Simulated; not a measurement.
# BaZrO3 (I4/mcm): the host for defect calculations

Before any defect goes in: BaZrO3 (I4/mcm) at rest, and how it screens a charge.

Main program and level: unnamed code; plane-wave PAW DFT, r2SCAN; relaxation of the host's cell and atoms, in the first sound run; inputs show where later runs differ.

**1. The starting structure**

It takes space group I4/mcm (No. 140, tetragonal). Conventional cell: a = 5.954 Å, b = 5.954 Å, c = 8.428 Å, α = 90.00°, β = 90.00°, γ = 90.00°. Nearest to Ba lie 12 O at 2.92 to 3.04 Å. Nearest to Zr lie 6 O at 2.11 Å. Nearest to O lie 2 Zr at 2.11 Å and 4 Ba at 2.98 Å. Nearest to O lie 2 Zr at 2.11 Å and 4 Ba at 2.92 to 3.04 Å. Farther neighbours and most contacts between anions are not listed.

**2. Host cell relaxation**

Cell and atoms are relaxed together, until forces and stress fall under their thresholds.

cell/input.yaml reads:

```yaml
crystal:
  lattice:
    - [-2.9769652, 2.9769652, 4.2139423]
    - [2.9769652, -2.9769652, 4.2139423]
    - [2.9769652, 2.9769652, -4.2139423]
  atoms:
    - { symbol: Ba, position: [0.75, 0.25, 0.5] }
    - { symbol: Ba, position: [0.25, 0.75, 0.5] }
    - { symbol: Zr, position: [0.0, 0.0, 0.0] }
    - { symbol: Zr, position: [0.5, 0.5, 0.0] }
    - { symbol: O, position: [0.75, 0.75, 0.0] }
    - { symbol: O, position: [0.25, 0.25, 0.0] }
    - { symbol: O, position: [0.23936707, 0.73936707, 0.97873414] }
    - { symbol: O, position: [0.76063293, 0.26063293, 0.02126586] }
    - { symbol: O, position: [0.73936707, 0.76063293, 0.5] }
    - { symbol: O, position: [0.26063293, 0.23936707, 0.5] }
basis:
  ecutwfc: 500
  xc_grid: 2
hamiltonian:
  xc: r2scan
kpoints:
  mp_grid: { grid: [7, 7, 7] }
scf:
  occupations: { method: fixed }
  max_iter: 100
relax:
  f_tol: 0.005
  max_steps: 60
  cell: {}
output:
  forces: true
  stress: true
checkpoint:
  write: "../cell.run"
  compress: false
  write_wavefunctions: false
  write_every: 100000
```

On the command line:

```console
$ dft run input.yaml --threads 4 --pin off --max-ram 6594MiB --backend cpu --events-out ev --progress --plain --runs-dir out
```

Numbers of over 12 decimals in the logs are rounded to 6 here.

What it wrote:

```text
[... repeated set-up lines and file paths are left out, and long positions are rounded to six places ...]
Engine: dft, x86_64-unknown-linux-gnu
Pseudopotentials: kind: paw
Pseudopotential: Ba, paw, valence charge 10, recommended cutoff 500 eV (meta_gga), Ba.paw
Pseudopotential: Zr, paw, valence charge 12, recommended cutoff 500 eV (meta_gga), Zr.paw
Pseudopotential: O, paw, valence charge 6, recommended cutoff 500 eV (meta_gga), O.paw
Functional definition: r2SCAN
  parameter k0 = 0.174
  parameter k1 = 0.065
  parameter a1 = 4.9479
  exchange = r2scan_x(k0 = k0, k1 = k1, a1 = a1)
  correlation = r2scan_c
Crystal: 10 atoms, lattice volume = 149.381 Å³
Basis set: ecut = 500 eV, 3783 PW (Γ), exchange–correlation on 90×90×90 points (8 copies of the dense FFT grid, shifted against one another)
Bands: 50, of which v1, the nominal top of the filled ones, is band 40 counted from 1 (39 counted from 0)
Symmetry: 16 space group operations
Space group: I4/mcm (ITA 140), of the structure as read, at distance tolerance 5.3e-5 Å
k-points: 40 of 343
Non-local potential: Ba, projectors of the file, l = 0: 3, l = 1: 2, l = 2: 2, l = 3: 2
Non-local potential: Zr, projectors of the file, l = 0: 3, l = 1: 2, l = 2: 2, l = 3: 2
Non-local potential: O, projectors of the file, l = 0: 2, l = 1: 2, l = 2: 1
PAW form: soft (Blöchl's): semilocal exchange-correlation on the pseudo side does not see the compensation charge
PAW frozen core: Ba, regenerated for the run's functional (the file was generated under x = pbe(κ = 0.804, μ = 0.219515), c = pbe(β = 0.066725))
PAW frozen core: Zr, regenerated for the run's functional (the file was generated under x = pbe(κ = 0.804, μ = 0.219515), c = pbe(β = 0.066725))
PAW frozen core: O, regenerated for the run's functional (the file was generated under x = pbe(κ = 0.804, μ = 0.219515), c = pbe(β = 0.066725))
PAW one-centre angular grid: Ba, 302 points (default); XC on 160 Gauss nodes
PAW one-centre angular grid: Zr, 590 points (default); XC on 160 Gauss nodes
PAW one-centre angular grid: O, 302 points (default); XC on 160 Gauss nodes
Initial density: superposition of atomic densities (neutral atoms: chi_scale 0, normalization atom), corrected by the library's trained network
Initial wavefunctions: pseudopotential atomic-orbital guess
Functional: x = r2scan, c = r2scan; τ floored in thin density (d = 2e-4 eV/Å³)
SCF iter   1: F=—  HF=-23750.633285 eV  |F-HF|=—  |Δ(HF+E_count)|=         —  Δρ=1.16e-2  dr2=2.68e-1  dr2_τ=4.46e-1  ethr=1.77e-3  ⟨swp⟩=4.9  Hψ=6968  notcnv=0  defer=259
preconditioner: auto → Resta (q_TF=auto, 2.459 Å⁻¹)  ε∞=3.4  [insulator: Δε(μ)=4.029 eV  Ē_g=17.110 eV  n_scr=26 (ndim 8)  ℏωp=26.5 eV  f_vac=0.000  ε∞_Penn≈3.4]
SCF iter   2: F=—  HF=-23750.849486 eV  |F-HF|=—  |Δ(HF+E_count)|=   2.16e-1  Δρ=5.70e-3  dr2=2.04e-2  dr2_τ=1.07e-2  ethr=3.36e-4  ⟨swp⟩=3.0  Hψ=3732  notcnv=0  defer=302
SCF iter   3: F=—  HF=-23750.846755 eV  |F-HF|=—  |Δ(HF+E_count)|=   2.73e-3  Δρ=2.33e-3  dr2=5.25e-3  dr2_τ=5.48e-4  ethr=2.55e-5  ⟨swp⟩=2.0  Hψ=3558  notcnv=0  defer=273
automatic band count: iteration 3 solves 49 bands in place of 50: the levels show a gap, and the empty bands left out lie too high to hold charge; the band table lists the bands solved (type scf.n_extra_bands for more)
SCF iter   4: F=—  HF=-23750.845831 eV  |F-HF|=—  |Δ(HF+E_count)|=   9.24e-4  Δρ=4.04e-4  dr2=1.29e-4  dr2_τ=2.61e-5  ethr=6.56e-6  ⟨swp⟩=2.4  Hψ=2976  notcnv=0  defer=275
SCF iter   5: F=—  HF=-23750.845872 eV  |F-HF|=—  |Δ(HF+E_count)|=   4.11e-5  Δρ=9.02e-5  dr2=1.19e-5  dr2_τ=8.00e-7  ethr=1.62e-7  ⟨swp⟩=2.0  Hψ=3159  notcnv=0  defer=249
SCF iter   6: F=—  HF=-23750.846003 eV  |F-HF|=—  |Δ(HF+E_count)|=   1.31e-4  Δρ=3.13e-5  dr2=1.21e-6  dr2_τ=1.67e-7  ethr=1.49e-8  ⟨swp⟩=2.0  Hψ=3487  notcnv=0  defer=158
SCF iter   7: F=—  HF=-23750.846003 eV  |F-HF|=—  |Δ(HF+E_count)|=   1.67e-7  Δρ=1.29e-5  dr2=2.43e-7  dr2_τ=2.88e-8  ethr=1.52e-9  ⟨swp⟩=2.0  Hψ=3061  notcnv=0  defer=158
SCF iter   8: F=-23750.846003 eV  HF=-23750.846003 eV  |F-HF|=5.31e-10  |Δ(HF+E_count)|=   4.62e-8  Δρ=1.51e-6  dr2=3.07e-9  dr2_τ=6.05e-10  ethr=1.25e-10  ⟨swp⟩=4.2  Hψ=6478  notcnv=0
SCF 1 converged in 8 iterations: F = -23750.846003 eV  dr2 = 3.07e-9
  greatest PAW one-centre occupation: 0.991 electrons in one spin orbital (limit 2), on the Zr atom at site 3 (counted from 0), in its partial waves of l = 1
relax step   1: F+E_penalty+E_count = -23750.84600323 eV  Δ(F+E_penalty+E_count) = +0.000e0 eV  max|allowed force component| = 3.621e-3 eV/Å  Δτ_max = 0.0000 Å  P = -0.810 GPa  Ω = 149.381 Å³  (8 SCF iters, dr2 threshold 1.00e-7 eV, accepted)
[... the SCF cycles and remarks between the steps are left out from here to the last step ...]
relax step   2: F+E_penalty+E_count = -23750.84770727 eV  Δ(F+E_penalty+E_count) = -1.704e-3 eV  max|allowed force component| = 1.199e-3 eV/Å  Δτ_max = 0.0000 Å  P = +0.500 GPa  Ω = 148.181 Å³  energy of the carried Pulay correction = +5.091e-4 eV  (4 SCF iters, dr2 threshold 1.00e-6 eV, accepted)
relax step   3: F+E_penalty+E_count = -23750.84822920 eV  Δ(F+E_penalty+E_count) = -5.219e-4 eV  max|allowed force component| = 1.969e-3 eV/Å  Δτ_max = 0.0010 Å  P = -0.004 GPa  Ω = 148.639 Å³  energy of the carried Pulay correction = +3.144e-4 eV  (4 SCF iters, dr2 threshold 6.36e-7 eV, accepted)
relax step   4: F+E_penalty+E_count = -23750.84823939 eV  Δ(F+E_penalty+E_count) = -1.019e-5 eV  max|allowed force component| = 1.878e-3 eV/Å  Δτ_max = 0.0010 Å  P = -0.004 GPa  Ω = 148.640 Å³  energy of the carried Pulay correction = +3.138e-4 eV  (8 SCF iters, accepted)
relax step   5: F+E_penalty+E_count = -23750.84833823 eV  Δ(F+E_penalty+E_count) = -9.883e-5 eV  max|allowed force component| = 2.336e-4 eV/Å  Δτ_max = 0.0214 Å  P = +0.003 GPa  Ω = 148.665 Å³  energy of the carried Pulay correction = +3.034e-4 eV  (10 SCF iters, accepted)
Initial wavefunctions: pseudopotential atomic-orbital guess (no wavefunctions were taken with the density)
iter 1 solved again at ethr=1.23e-7 eV; its pass at ethr=3.10e-3 eV (dr2=9.82e-5 eV) is discarded
SCF iter   1: F=—  HF=-23750.847923 eV  |F-HF|=—  |Δ(HF+E_count)|=         —  Δρ=1.30e-5  dr2=2.43e-8  dr2_τ=1.45e-7  ethr=1.23e-7  ⟨swp⟩=3.0  Hψ=12350  notcnv=0  defer=304
eigensolver tolerance schedule: the retry pair's looser diagonalisation over-reported the residual by 4037.75 of it (diagonalisation noise at 0.19 of the residual, at the tolerance the schedule requests for it); [...]
SCF iter   2: F=—  HF=-23750.848054 eV  |F-HF|=—  |Δ(HF+E_count)|=   1.30e-4  Δρ=6.72e-6  dr2=7.30e-9  dr2_τ=8.49e-9  ethr=3.04e-11  ⟨swp⟩=2.9  Hψ=4219  notcnv=0  defer=267
SCF iter   3: F=—  HF=-23750.848054 eV  |F-HF|=—  |Δ(HF+E_count)|=   1.27e-8  Δρ=1.87e-6  dr2=3.48e-9  dr2_τ=7.73e-10  ethr=9.13e-12  ⟨swp⟩=2.0  Hψ=3324  notcnv=0  defer=268
SCF iter   4: F=-23750.848054 eV  HF=-23750.848054 eV  |F-HF|=2.91e-11  |Δ(HF+E_count)|=  6.95e-10  Δρ=2.82e-7  dr2=7.92e-11  dr2_τ=1.43e-11  ethr=1.00e-12  ⟨swp⟩=3.9  Hψ=8160  notcnv=0
SCF 6 converged in 4 iterations: F = -23750.848054 eV  dr2 = 7.92e-11
relax step   6: F+E_penalty+E_count = -23750.84805390 eV  Δ(F+E_penalty+E_count) = +2.843e-4 eV  max|allowed force component| = 2.342e-4 eV/Å  Δτ_max = 0.0000 Å  P = +0.004 GPa  Ω = 148.665 Å³  stress off target by 1.13e-2 GPa  SCF on the basis re-selected at this cell (its energy is not comparable with the rows above)  (4 SCF iters)
basis re-selected at this cell: Δ(F+E_penalty+E_count) = +2.843e-4 eV, ΔP = +0.001 GPa vs the last step (what re-selecting the basis moved, of the pressure what is left beyond the Pulay correction that the steps carried, after the strain that the cell walked [...]
SCF converged after 4 iterations
Free energy (F): -23750.848054 eV
Harris-Foulkes:  -23750.848054 eV  (|F-HF|=2.91e-11)
Internal energy: -23750.848054 eV  (E = F + TS)
E sigma→0 (E₀):  -23750.848054 eV
Fermi energy:    9.388138 eV
--- Per-component energies (eV) ---
  E_band       = -251.463074
  E_kinetic    = 2070.542727
  E_local      = -3900.170430  (includes V_loc(G=0)·N_el)
  E_nonlocal   = 544.361341
  E_hartree    = 1383.655036
  E_xc         = -1076.343154
  E_vxc        = -1365.565844  (∫ρ·V_xc dr)
  E_paw        = -17401.137086  (= ΣΔE_a)
  E_vpaw       = -448.550366  (= ΣTr[D̂ρ^β])
  E_aug_tail   = 0.006024  (compensation charges beyond the density's cutoff)
  E_vtau       = 80.603579  (kinetic-family band-sum trace: ∫τ·v_τ [+ j·A + Jᵃ·Aᵃ] dr)
  E_ewald      = -5371.382215
  E_core_change = -0.380297  (= ΣΔE_core)
  E_smearing   = -0.000000  (= −TS)
  E_closure    = 0.000000  (closes the sum)
  Σ components = -23750.848054   (vs F -23750.848054, Δ=0.00e0)
--- Forces (eV/Å), atoms counted from 1 ---
  atom   1  Ba     0.00000000     0.00000000     0.00000000
  atom   2  Ba     0.00000000     0.00000000     0.00000000
  atom   3  Zr     0.00000000    -0.00000000     0.00000000
  atom   4  Zr     0.00000000     0.00000000    -0.00000000
  atom   5  O     -0.00000000    -0.00000000     0.00000000
  atom   6  O     -0.00000000    -0.00000000     0.00000000
  atom   7  O      0.00023422     0.00023422     0.00000000
  atom   8  O     -0.00023422    -0.00023422     0.00000000
  atom   9  O     -0.00023422     0.00023422     0.00000000
  atom  10  O      0.00023422    -0.00023422     0.00000000
  max |Σ_I F_I| component: 9.76e-19 eV/Å
--- Stress (GPa, compression-positive) ---
        0.000154       0.000000       0.000000
        0.000000       0.000154      -0.000000
        0.000000      -0.000000       0.011329
  P = ⅓ Tr σ = 0.0039 GPa (0.039 kbar)
--- Relaxed structure (5 steps of the walk, 5 accepted, 1 SCFs on fresh bases) ---
  F+E_penalty+E_count = -23750.84805390 eV   max|allowed force component| = 2.342e-4 eV/Å   (the final SCF, on the basis selected at the relaxed cell)
  cell:  # Å, volume = 148.6646 Å³
    - [-2.972628, 2.972628, 4.205974]
    - [2.972628, -2.972628, 4.205974]
    - [2.972628, 2.972628, -4.205974]
  atoms:
    - { symbol: Ba, position: [0.750000, 0.250000, 0.500000] }
    - { symbol: Ba, position: [0.250000, 0.750000, 0.500000] }
    - { symbol: Zr, position: [0, 0, 0] }
    - { symbol: Zr, position: [0.5, 0.5, 0] }
    - { symbol: O, position: [0.750000, 0.750000, 0] }
    - { symbol: O, position: [0.25, 0.25, 0] }
    - { symbol: O, position: [0.242144, 0.742144, 0.984289] }
    - { symbol: O, position: [0.757856, 0.257856, 0.015711] }
    - { symbol: O, position: [0.742144, 0.757856, 0.5] }
    - { symbol: O, position: [0.257856, 0.242144, 0.500000] }
```

It took 32 s on 4 threads of Intel Xeon Platinum 8488C (Sapphire Rapids), shared host; peak memory 0.91 GiB; 2 min of CPU time.

Step by step:

```csv
step,energy less that of the first step (eV),largest force component (eV/Å),pressure (GPa),volume (Å³)
1,0.0000,0.0036,-0.81,149.38
2,-0.0017,0.0012,0.50,148.18
3,-0.0022,0.0020,0.00,148.64
4,-0.0022,0.0019,0.00,148.64
5,-0.0023,0.0002,0.00,148.66
6*,-0.0021,0.0002,0.00,148.66
```

Relaxation steps marked * repeat the geometry before them on a plane-wave basis chosen anew for their cell, so energy and pressure can jump there.

Forces are held to the 16 operations that the run works with; a distortion that breaks them can't arise in this run.

```csv
"conventional cell, symmetrised",before,after,change
a (Å),5.954,5.945,-0.1 %
b (Å),5.954,5.945,-0.1 %
c (Å),8.428,8.412,-0.2 %
volume (Å³/atom),14.94,14.87,-0.5 %
```

The atoms that moved most (Å, as changes of fractional coordinates times the final cell):

```csv
atom,dx,dy,dz,length
O9,-0.017,0.017,0.000,0.023
O7,0.017,0.017,0.000,0.023
O8,-0.017,-0.017,0.000,0.023
O10,0.017,-0.017,0.000,0.023
```

Numbers from this step:

| Property | Result |
| --- | --- |
| pressure | 0.003879 GPa |

The relaxation ends with a largest force component of 2.3e-4 eV/Å and a pressure of 0.00 GPa.

(Part 1 of 2 ends here.)

[Logs are printed without paths, hosts, clocks, repeated set-up lines and the standing remarks that a program may print on its own settings, such as how far it seeks lower states.]

[Hosts, paths, dates, database ids (printed as entryN), source tags and the programs' standing remarks are cut or masked in the printed files.]

[Runs of the host that timed out are not shown.]

[For some hosts the program warned that the k-mesh of the response run may be too coarse for force constants and the static dielectric constant; such warnings are not always shown.]
